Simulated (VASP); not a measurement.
# C3ClH3 in VASP: settings compared

One molecule, C3ClH3, is run at these levels: PBE+D3(BJ), HSE06+D3(BJ); tasks: single point, vibrations by finite differences.

Program: VASP 6.6.1. These are calculated values, not measurements. Logs are shortened: lines on timing, memory, paths and dates and some standing lists are left out, and cuts for length are marked.

## Step 1: The molecule as given

The cell holds a molecule in a box, 7 atoms: a = 14.544 Å, b = 15.044 Å, c = 15.544 Å, α = 90.00°, β = 90.00°, γ = 90.00°.

## Step 2: Single point, PBE+D3(BJ)

The input, INCAR:

```
ALGO = Fast
EDIFF = 1E-7
ENCUT = 250
GGA = PE
ISIF = 2
ISMEAR = 0
ISYM = 0
IVDW = 12
LASPH = True
LCHARG = False
LREAL = False
LWAVE = False
NBANDS = 20
NELM = 80
PREC = Accurate
SIGMA = 0.01
```

The input, KPOINTS:

```
k-points
0
Gamma
  1 1 1
```

The input, POSCAR:

```
H3C3Cl                                  
1.0
   14.5438257926      0.0000000000      0.0000000000
    0.0000000000     15.0438257926      0.0000000000
    0.0000000000      0.0000000000     15.5438257926
  C               Cl              H             
     3     1     3
Selective dynamics
Direct
     0.5747489788000024    0.4197757299000031    0.5307713942999968   F   F   F
     0.5194940365829439    0.4759317160596336    0.5099616349806922   T   T   T
     0.4530978380196203    0.5425098189856398    0.4852682466343077   T   T   T
     0.5070640420755060    0.6450796838036741    0.4511122269732024   T   T   T
     0.6242294279020585    0.3705885341518627    0.5490070062565697   T   T   T
     0.4077176075263048    0.5598839423940642    0.5391682950567935   T   T   T
     0.4107684839035208    0.5199255523886261    0.4310079962448125   T   T   T
```

Potentials or basis: VASP PAW PBE potentials, release 64 (C, Cl, H).

Started as:

```
> cat potpaw_PBE.64/C/POTCAR potpaw_PBE.64/Cl/POTCAR potpaw_PBE.64/H/POTCAR > POTCAR
> mpirun -np 4 vasp_gam > vasp.out
```

OUTCAR:

```text
EDIFF = 1E-7
   ENCUT = 250
   GGA = PE
   ISIF = 2
   ISMEAR = 0
   ISYM = 0
   IVDW = 12
   LASPH = True
   LREAL = False
   NELM = 80
   PREC = Accurate
 IVDW          = 12

 ion  position               nearest neighbor table
   1  0.575  0.420  0.531-   5 1.07   2 1.21
   2  0.519  0.476  0.510-   1 1.21   3 1.44
   3  0.453  0.543  0.485-   7 1.10   6 1.10   2 1.44   4 1.81
   4  0.507  0.645  0.451-   3 1.81
   5  0.624  0.371  0.549-   1 1.07
   6  0.408  0.560  0.539-   3 1.10
   7  0.411  0.520  0.431-   3 1.10

IMPORTANT INFORMATION: All symmetrisations will be switched off!
NOSYMM: (Re-)initialisation of all symmetry stuff for point group C_1.

----------------------------------------------------------------------------------------

                                     Primitive cell

  volume of cell :    3400.9080

  direct lattice vectors                    reciprocal lattice vectors
    14.543825793  0.000000000  0.000000000     0.068757699  0.000000000  0.000000000
     0.000000000 15.043825793  0.000000000     0.000000000  0.066472453  0.000000000
     0.000000000  0.000000000 15.543825793     0.000000000  0.000000000  0.064334226

  length of vectors
    14.543825793 15.043825793 15.543825793     0.068757699  0.066472453  0.064334226

  position of ions in fractional coordinates (direct lattice)
     0.574748979  0.419775730  0.530771394
     0.519494037  0.475931716  0.509961635
     0.453097838  0.542509819  0.485268247
     0.507064042  0.645079684  0.451112227
     0.624229428  0.370588534  0.549007006
     0.407717608  0.559883942  0.539168295
     0.410768484  0.519925552  0.431007996

  ion indices of the primitive-cell ions
   primitive index   ion index
                 1           1
                 2           2
                 3           3
                 4           4
                 5           5
                 6           6
                 7           7

----------------------------------------------------------------------------------------

 KPOINTS: k-points

Automatic generation of k-mesh.
 Grid dimensions read from file:
 generate k-points for:    1    1    1

 Generating k-lattice:

  Cartesian coordinates                     Fractional coordinates (reciprocal lattice)
     0.068757699  0.000000000  0.000000000     1.000000000  0.000000000  0.000000000
     0.000000000  0.066472453  0.000000000     0.000000000  1.000000000  0.000000000
     0.000000000  0.000000000  0.064334226     0.000000000  0.000000000  1.000000000

  Length of vectors
     0.068757699  0.066472453  0.064334226

  Shift w.r.t. Gamma in fractional coordinates (k-lattice)
     0.000000000  0.000000000  0.000000000

 Subroutine IBZKPT returns following result:
 ===========================================

 Found      1 irreducible k-points:

 Following reciprocal coordinates:
            Coordinates               Weight
  0.000000  0.000000  0.000000      1.000000
   k-points           NKPTS =      1   k-points in BZ     NKDIM =      1   number of bands    NBANDS=     20
   number of dos      NEDOS =    301   number of ions     NIONS =      7
   total plane-waves  NPLWV = 512000
   dimension x,y,z NGX =    80 NGY =   80 NGZ =   80
   dimension x,y,z NGXF=   160 NGYF=  160 NGZF=  160
   ions per type =               3   1   3
   NGX,Y,Z   is equivalent  to a cutoff of   9.14,  8.84,  8.56 a.u.
   NGXF,Y,Z  is equivalent  to a cutoff of  18.29, 17.68, 17.11 a.u.
 SYSTEM =  unknown system
   PREC   = accura    normal or accurate (medium, high low for compatibility)
   ISTART =      0    job   : 0-new  1-cont  2-samecut
   ICHARG =      2    charge: 1-file 2-atom 10-const
   ISPIN  =      1    spin polarized calculation?
   LNONCOLLINEAR =      F non collinear calculations
   LSORBIT =      F    spin-orbit coupling
   LASPH  =      T    aspherical Exc in radial PAW
   ENCUT  =  250.0 eV  18.37 Ry    4.29 a.u.  18.75 19.39 20.04*2*pi/ulx,y,z
   NELM   =     80;   NELMIN=  2; NELMDL= -5     # of ELM steps
   EDIFF  = 0.1E-06   stopping-criterion for ELM
   LREAL  =      F    real-space projection
   EDIFFG = 0.1E-05   stopping-criterion for IOM
   NSW    =      0    number of steps for IOM
   IBRION =     -1    ionic relax: 0-MD 1-quasi-New 2-CG
   NFREE  =      0    steps in history (QN), initial steepest desc. (CG)
   ISIF   =      2    stress and relaxation
   ISYM   =      0    0-nonsym 1-usesym 2-fastsym
   POTIM  = 0.5000    time-step for ionic-motion
   TEBEG  =    0.0;   TEEND  =   0.0 temperature during run
   PSTRESS=    0.0 pullay stress
   NELECT =      22.0000    total number of electrons
   NUPDOWN=      -1.0000    fix difference up-down
   EMIN   =  10.00;   EMAX   =-10.00  energy-range for DOS
   EFERMI =   0.00;   METHOD = LEGACY
   ISMEAR =     0;   SIGMA  =   0.01  broadening in eV -4-tet -1-fermi 0-gaus
   EFERMI_NEDOS =   21; number of points for ismear=-14 and -15
   IALGO  =     68    algorithm
   IMIX   =      4    mixing-type and parameters
     AMIX     =   0.40;   BMIX     =  1.00
     AMIX_MAG =   1.60;   BMIX_MAG =  1.00
  volume/ion in A,a.u.               =     485.84      3278.64
  Fermi-wavevector in a.u.,A,eV,Ry     =   0.305036  0.576434  1.265979  0.093047
  Thomas-Fermi vector in A             =   1.177685
   LORBIT       =      0    0 simple, 1 ext, 2 COOP (PROOUT), +10 PAW based schemes
   GGA     = PE    functional components
   LHFCALC =     F    Hartree Fock is set to
   AEXX    =    0.0000 exact exchange contribution
   IVDW    =    12    specifies the selected vdW correction
   LEPSILON=     F    determine dielectric tensor
   LRPA    =     F    only Hartree local field effects (RPA)
 non-spin polarized calculation
 RMM-DIIS sequential band-by-band and
 Gauss-broadening in eV      SIGMA  =   0.01
  energy-cutoff  :      250.00
  volume of cell :     3400.91
 maximum number of plane-waves:     15246
 NGX is ok and might be reduce to    80
   NGX = 37   NGY = 39   NGZ = 41

 number of electron      21.9999997 magnetization

 Free energy of the ion-electron system (eV)
  ---------------------------------------------------
  ext. energy  EPLUGINS =         0.00000000
  ---------------------------------------------------
  free energy    TOTEN  =       -37.88983270 eV

  energy without entropy =      -37.88983270  energy(sigma->0) =      -37.88983270

 E-fermi :  -6.6631     XC(G=0):  -0.4990

 val. band max:       -6.7701293747   @ k =   0.0000   0.0000   0.0000
 cond. band min:      -1.5508522185   @ k =   0.0000   0.0000   0.0000
 fundamental gap:      5.2192771562
 Fermi energy:        -6.6631219768

 k-point     1 :       0.0000    0.0000    0.0000
  band No.  band energies     occupation
      1     -21.7474      2.00000
      2     -19.2603      2.00000
      3     -17.3691      2.00000
      4     -13.4617      2.00000
      5     -11.9338      2.00000
      6     -11.6317      2.00000
      7     -10.8182      2.00000
      8      -7.4480      2.00000
      9      -7.3712      2.00000
     10      -6.9425      2.00000
     11      -6.7701      2.00000
     12      -1.5509      0.00000
     13      -0.5948      0.00000
     14      -0.3627      0.00000
     15       0.0322      0.00000
     16       0.2699      0.00000
     17       0.4051      0.00000
     18       0.4650      0.00000
     19       0.5750      0.00000
     20       0.7805      0.00000

------------------------ aborting loop because EDIFF is reached ----------------------------------------

 Edisp (eV)   -0.13111

 E8    (eV) :    -0.0419

  FORCE on cell =-STRESS in cart. coord.  units (eV):
  Direction    XX          YY          ZZ          XY          YZ          ZX
  --------------------------------------------------------------------------------------
  -------------------------------------------------------------------------------------
  Total      -7.89231    -7.48432    -8.21723     0.01684    -0.31282     0.00983
  in kB      -3.71809    -3.52589    -3.87116     0.00794    -0.14737     0.00463
  external pressure =       -3.71 kB  Pullay stress =        0.00 kB

 VOLUME and BASIS-vectors are now :
 -----------------------------------------------------------------------------
  energy-cutoff  :      250.00
  volume of cell :     3400.91
      direct lattice vectors                 reciprocal lattice vectors
    14.543825793  0.000000000  0.000000000     0.068757699  0.000000000  0.000000000
     0.000000000 15.043825793  0.000000000     0.000000000  0.066472453  0.000000000
     0.000000000  0.000000000 15.543825793     0.000000000  0.000000000  0.064334226

 POSITION                                       TOTAL-FORCE (eV/Angst)
 -----------------------------------------------------------------------------------
      8.35905      6.31503      8.25022         0.092839     -0.071942      0.034784
      7.55543      7.15983      7.92675         0.294599     -0.265287      0.091782
      6.58978      8.16142      7.54293        -0.181228      0.496149     -0.172493
      7.37465      9.70447      7.01201        -0.004157     -0.040914      0.009812
      9.07868      5.57507      8.53367         0.074797     -0.103008      0.039797
      5.92977      8.42280      8.38074        -0.142779      0.059440      0.186270
      5.97415      7.82167      6.69951        -0.134071     -0.074438     -0.189953
 -----------------------------------------------------------------------------------
    total drift:                                0.000074      0.000461     -0.000574

  FREE ENERGIE OF THE ION-ELECTRON SYSTEM (eV)
  ---------------------------------------------------
  free  energy   TOTEN  =       -38.0209394599 eV

  energy  without entropy=      -38.0209394599  energy(sigma->0) =      -38.02093946
```

Wall time 26 s (4 MPI ranks of Intel Xeon 6975P-C (Granite Rapids), shared host); peak memory 0.38 GiB.

The run converged, but a check on its numbers failed (symmetry, net force, bounds or a known fault of this set-up), so they aren't taken as properties of the molecule.

Caveat: the cutoff lies under the usual one of these potentials, so the numbers hold a large basis-set error; the standard files for N, O and F lose accuracy on very short bonds.

## Step 3: Single point, HSE06+D3(BJ)

POSCAR is that of step 2.

The input, INCAR.step1:

```
ALGO = Normal
EDIFF = 1E-5
ENCUT = 400
GGA = PE
ISIF = 2
ISMEAR = 0
ISYM = 0
LASPH = True
LCHARG = False
LREAL = False
LWAVE = True
NBANDS = 20
NELM = 80
PREC = Accurate
SIGMA = 0.01
TIME = 0.4
```

The input, INCAR.step2:

```
ALGO = Damped
EDIFF = 1E-7
ENCUT = 400
GGA = PE
HFSCREEN = 0.2
ISIF = 2
ISMEAR = 0
ISTART = 1
ISYM = 0
IVDW = 12
LASPH = True
LCHARG = False
LHFCALC = True
LREAL = False
LWAVE = False
NBANDS = 20
NELM = 80
PREC = Accurate
PRECFOCK = Fast
SIGMA = 0.01
TIME = 0.4
VDW_A1 = 0.383
VDW_A2 = 5.685
VDW_S6 = 1.0
VDW_S8 = 2.31
```

KPOINTS is that of step 2.

Potentials or basis: VASP PAW PBE potentials, release 64 (C, Cl, H).

Started as:

```
> cat potpaw_PBE.64/C/POTCAR potpaw_PBE.64/Cl/POTCAR potpaw_PBE.64/H/POTCAR > POTCAR
> cp INCAR.step1 INCAR
> mpirun -np 4 vasp_gam > vasp.out
> cp INCAR.step2 INCAR
> mpirun -np 4 vasp_gam > vasp.out
```

Wall time 1.7 min (4 MPI ranks of Intel Xeon 6975P-C (Granite Rapids), shared host); peak memory 0.82 GiB.

It converged, with:

```yaml
Free_energy: -44.7791 eV
Largest_force: 1.008 eV/Å
Gap_between_the_frontier_levels: 6.72 eV
Dispersion_energy_per_atom: -0.012 eV
```

Forces in eV/Å, atoms in the order of the input:
```
C   -0.603  0.643 -0.239
C    0.696 -0.678  0.268
C   -0.093  0.282 -0.109
Cl  -0.213 -0.429  0.148
H   -0.168  0.166 -0.037
H    0.187 -0.056 -0.202
H    0.194  0.072  0.170
```

Levels at points of the mesh, in eV from the valence-band top:
```tsv
k point	band 7	band 8	band 9	band 10	band 11	band 12	band 13	band 14	band 15	band 16
(0.00, 0.00, 0.00)	-4.18	-0.81	-0.74	-0.13	0.00	6.72	7.29	7.75	7.86	8.06
```

Caveat: the cutoff is under 1.25 times the usual one of these potentials, so pressure, stress and relaxed cells hold a basis-set (Pulay) error; the standard files for N, O and F lose accuracy on very short bonds; the PAW data sets were made with another functional, which shifts forces and pressure a little.

(Continued in part 2 of 2.)
